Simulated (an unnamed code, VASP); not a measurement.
One calculation of H3Pt, two programs

Contents of INCAR:

```
SYSTEM = H3Pt
PREC = Accurate ; ENCUT = 600
EDIFF = 1E-7 ; ISMEAR = 0
SIGMA = 0.1 ; LREAL = .FALSE.
LASPH = .TRUE. ; NELM = 80
ALGO = Normal ; ISIF = 3
LWAVE = .FALSE. ; LCHARG = .FALSE.
GGA = PE ; IBRION = 2
NSW = 90 ; EDIFFG = -0.04
```

Contents of KPOINTS:

```
regular mesh
0
G
  6 6 6
  0 0 0
```

POSCAR

```
H3Pt
1.0
    3.1965116335      0.0000000000      0.0000000000
    0.0000000000      3.1965116335      0.0000000000
    0.0000000000      0.0000000000      3.1965116335
H Pt
3 1
Direct
    0.0000000000      0.5000000000      0.5000000000
    0.5000000000      0.0000000000      0.5000000000
    0.5000000000      0.5000000000      0.0000000000
    0.0000000000      0.0000000000      0.0000000000
```

Input for the unnamed code:

```yaml
crystal:
  lattice:
    - [3.1965116335, 0.0, 0.0]
    - [0.0, 3.1965116335, 0.0]
    - [0.0, 0.0, 3.1965116335]
  atoms:
    - { symbol: H, position: [0.0, 0.5, 0.5] }
    - { symbol: H, position: [0.5, 0.0, 0.5] }
    - { symbol: H, position: [0.5, 0.5, 0.0] }
    - { symbol: Pt, position: [0.0, 0.0, 0.0] }
basis:
  ecutwfc: 420
kpoints:
  mp_grid: { grid: [6, 6, 6] }
hamiltonian:
  xc: pbe
scf:
  occupations: { method: gaussian, width: 0.1 }
  lower_state_search: "off"
output:
  forces: true
  stress: true
  eigenvalues: true
relax:
  adjacent_minimum: "off"
  f_tol: 0.04
  max_steps: 70
  cell: { stress_tol: 0.4 }
```

Alike in both runs: task relaxation of cell and atoms; functional PBE; k mesh 6 × 6 × 6; occupations gaussian, width 0.1 eV; no spin polarisation.

|  | VASP | unnamed code |
| --- | --- | --- |
| version | VASP 6.6.1 | unnamed code |
| potentials or method | VASP PAW PBE potentials, release 64 (H, Pt) | scalar-relativistic, plane waves, PAW |
| plane-wave cutoff (eV) | 600 | 420 |
| valence electrons in the cell | 13 | 21 |

VASP gave:

| Property | Result |
| --- | --- |
| gap on the k mesh at the Fermi level, each at its own relaxed structure (eV) | none |
| relaxed volume (Å³/atom) | 6.49 |
| relaxed cell length with the largest relative difference (Å) | 2.962 |
| energy change over the relaxation (meV/atom) | -167 |

Task: What did the unnamed code give for the same quantities?

Result: gap on the k mesh at the Fermi level, each at its own relaxed structure (eV): none; relaxed volume (Å³/atom): 6.49; relaxed cell length with the largest relative difference (Å): 2.961; energy change over the relaxation (meV/atom): -165.

A gap of «none» marks a metal or a gap that the smearing closes. The two sets of potentials don't hold the same shells in valence.

Caveats: the volume moved by over 15 % (VASP). Spin-orbit coupling is left out, which matters for the levels of Pt.

Cost of the runs:

|  | unnamed code | VASP |
| --- | --- | --- |
| wall time | 2.7 s | not given |
| run on | 1 thread | 1 core |
| processor | Intel Xeon 6975P-C (Granite Rapids) | Intel Xeon 6975P-C (Granite Rapids) |
| launch command | `dft run input.yaml --threads 1 --pin off --max-ram 2560MiB --backend cpu --events-out ev --progress --plain --runs-dir out` | `mpirun -np 1 vasp_std > vasp.out` |

Each run was timed once on a host shared with other jobs, which can slow it. The unnamed code's time covers its whole relaxation, of 6 steps. The unnamed code was a development build.
